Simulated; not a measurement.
Input

```yaml
crystal:
  lattice:
    - [3.1452283548, 0.0, 0.0]
    - [0.0, 3.1452283548, 0.0]
    - [0.0, 0.0, 3.1452283548]
  atoms:
    - { symbol: Pb, position: [0.0, 0.0, 0.0] }
hamiltonian:
  xc: lda
  pseudopotentials:
    kind: paw_fr
    paw:
      Pb: "pseudopotentials/Pb.paw"
basis:
  ecutwfc: 420
  fft_grid_basis: typed
kpoints:
  mp_grid: { grid: [10, 10, 10], shift: [0, 0, 0] }
magnetization:
  noncollinear: true
  spin_orbit: true
scf:
  occupations: { method: fermi_dirac, width: 0.1 }
```

Output

```
Warning: the record states the generating functional pbe (its physics header spells it `PBE`), which answers neither for hamiltonian.xc's functional nor for the lda family's — results may be inconsistent (PPs are generated against a specific XC)
Engine: dft, aarch64-unknown-linux-gnu
Pseudopotentials: kind: paw_fr
Pseudopotential: Pb, paw_fr, valence charge 14, recommended cutoff 420 eV (normal) 
Functional definition: SPW92
  exchange = slater_x
  correlation = pw_c
non-collinear run that drives no moment, with spin-orbit: no starting moment large enough to seed its density (crystal.atoms[].spin), no starting occupations that ask for one, no magnetisation constraint and no magnetic field, so the semilocal B_xc is pinned to zero
Crystal: 1 atoms, lattice volume = 31.114 Å³
Basis set: ecut = 420 eV, 619 PW (Γ)
Bands: 22, of which v1, the nominal top of the filled ones, is band 14 counted from 1 (13 counted from 0)
Symmetry: 48 space group operations + 48 with time reversal
Magnetic group: BNS 221.93 (UNI 1595), of the structure as read, at distance tolerance 3.1e-5 Å
k-points: 56 of 1000
Projection manifold: j_resolved (fully-relativistic pseudo-atomic orbitals)
Non-local potential: Pb, projectors of the file, l = 0: 2, l = 1: 4, l = 2: 4, l = 3: 4
PAW form: soft (Blöchl's): semilocal exchange-correlation on the pseudo side does not see the compensation charge
PAW frozen core: Pb, regenerated for the run's functional, and the local potential with it (the file was generated under x = pbe(κ = 0.804, μ = 0.2195149727645171), c = pbe(β = 0.06672455060314922))
PAW one-centre angular grid: Pb, 590 points (default); XC on 64 Gauss nodes
Initial density: superposition of atomic densities (chi_scale 0.1, normalization cell)
Initial wavefunctions: pseudopotential atomic-orbital guess
Functional: x = slater, c = lda
SCF iter   1: F=—  HF=-11639.182098 eV  |F-HF|=—  |Δ(HF+E_count)|=         —  Δρ=1.16e-2  dr2=3.83e-2  dr2_m=0.00e0 (ungated)  ethr=3.10e-3  |M|=0.00e0 ∫|m|=0.00e0 μB  |m|>n=0.0e0 m-floor=0.0e0 τ_xc=0.0e0  β_m=0.30  ⟨swp⟩=9.6  Hψ=4273  notcnv=0  defer=26
SCF iter   2: F=—  HF=-11639.173705 eV  |F-HF|=—  |Δ(HF+E_count)|=   8.39e-3  Δρ=8.55e-3  dr2=2.06e-2  dr2_m=0.00e0 (ungated)  ethr=2.74e-4  |M|=0.00e0 ∫|m|=0.00e0 μB  |m|>n=0.0e0 m-floor=0.0e0 τ_xc=0.0e0  β_m=0.65  ⟨swp⟩=1.5  Hψ=876  notcnv=0  defer=58
SCF iter   3: F=—  HF=-11639.170278 eV  |F-HF|=—  |Δ(HF+E_count)|=   3.43e-3  Δρ=2.00e-3  dr2=1.04e-3  dr2_m=0.00e0 (ungated)  ethr=1.47e-4  |M|=0.00e0 ∫|m|=0.00e0 μB  |m|>n=0.0e0 m-floor=0.0e0 τ_xc=0.0e0  β_m=0.82  ⟨swp⟩=2.0  Hψ=1088  notcnv=0  defer=58
SCF iter   4: F=—  HF=-11639.170729 eV  |F-HF|=—  |Δ(HF+E_count)|=   4.52e-4  Δρ=1.78e-3  dr2=1.14e-3  dr2_m=0.00e0 (ungated)  ethr=7.44e-6  |M|=0.00e0 ∫|m|=0.00e0 μB  |m|>n=0.0e0 m-floor=0.0e0 τ_xc=0.0e0  β_m=0.64  ⟨swp⟩=2.0  Hψ=1002  notcnv=0  defer=88
SCF iter   5: F=—  HF=-11639.170240 eV  |F-HF|=—  |Δ(HF+E_count)|=   4.89e-4  Δρ=3.94e-4  dr2=6.04e-5  dr2_m=0.00e0 (ungated)  ethr=7.44e-6  |M|=0.00e0 ∫|m|=0.00e0 μB  |m|>n=0.0e0 m-floor=0.0e0 τ_xc=0.0e0  β_m=0.82  ⟨swp⟩=2.1  Hψ=897  notcnv=0  defer=88
SCF iter   6: F=—  HF=-11639.170213 eV  |F-HF|=—  |Δ(HF+E_count)|=   2.76e-5  Δρ=1.96e-5  dr2=7.69e-8  dr2_m=0.00e0 (ungated)  ethr=7.14e-10  |M|=0.00e0 ∫|m|=0.00e0 μB  |m|>n=0.0e0 m-floor=0.0e0 τ_xc=0.0e0  β_m=0.82  ⟨swp⟩=2.7  Hψ=2103  notcnv=0
SCF iter   7: F=-11639.170213 eV  HF=-11639.170213 eV  |F-HF|=9.64e-11  |Δ(HF+E_count)|=   2.93e-8  Δρ=1.51e-6  dr2=5.58e-10  dr2_m=0.00e0 (ungated)  ethr=5.49e-10  |M|=0.00e0 ∫|m|=0.00e0 μB  |m|>n=0.0e0 m-floor=0.0e0 τ_xc=0.0e0  ⟨swp⟩=1.2  Hψ=1765  notcnv=0
SCF 1 converged in 7 iterations: F = -11639.170213 eV  dr2 = 5.58e-10
SCF converged after 7 iterations
Magnetization: |M| = 0.0000 μB,  M = (+0.0000, +0.0000, +0.0000) μB
Absolute magnetization: 0.0000 μB (∫|m|)
  site 0: m = (+0.0000, +0.0000, +0.0000) μB, |m| = 0.0000 μB  (R = 1.30 Å)
Free energy (F): -11639.170213 eV
Harris-Foulkes:  -11639.170213 eV  (|F-HF|=9.64e-11)
Internal energy: -11639.161419 eV  (E = F + TS)
E sigma→0 (E₀):  -11639.165816 eV
Entropy (-TS):   -0.008793 eV (-8.793 meV/atom)
Fermi energy:    9.836341 eV
--- Per-component energies (eV) ---
  E_band       = -46.894858
  E_kinetic    = 292.027488
  E_local      = -1083.617337  (includes V_loc(G=0)·N_el)
  E_nonlocal   = 354.871970
  E_hartree    = 431.990033
  E_xc         = -219.290710
  E_vxc        = -133.870972  (∫ρ·V_xc dr)
  E_paw        = -10142.090436  (= ΣΔE_a)
  E_vpaw       = -340.285233  (= ΣTr[D̂ρ^β])
  E_aug_tail   = 0.000039  (compensation charges beyond the density's cutoff)
  E_ewald      = -1273.006337
  E_core_change = -0.046131  (= ΣΔE_core)
  E_smearing   = -0.008793  (= −TS)
  E_closure    = 0.000000  (closes the sum)
  Σ components = -11639.170213   (vs F -11639.170213, Δ=0.00e0)
```

Timing: the run behind this needed 3.4 s of wall time on 2 threads of Arm Neoverse V1. The host was shared with other jobs. The program was a development build.
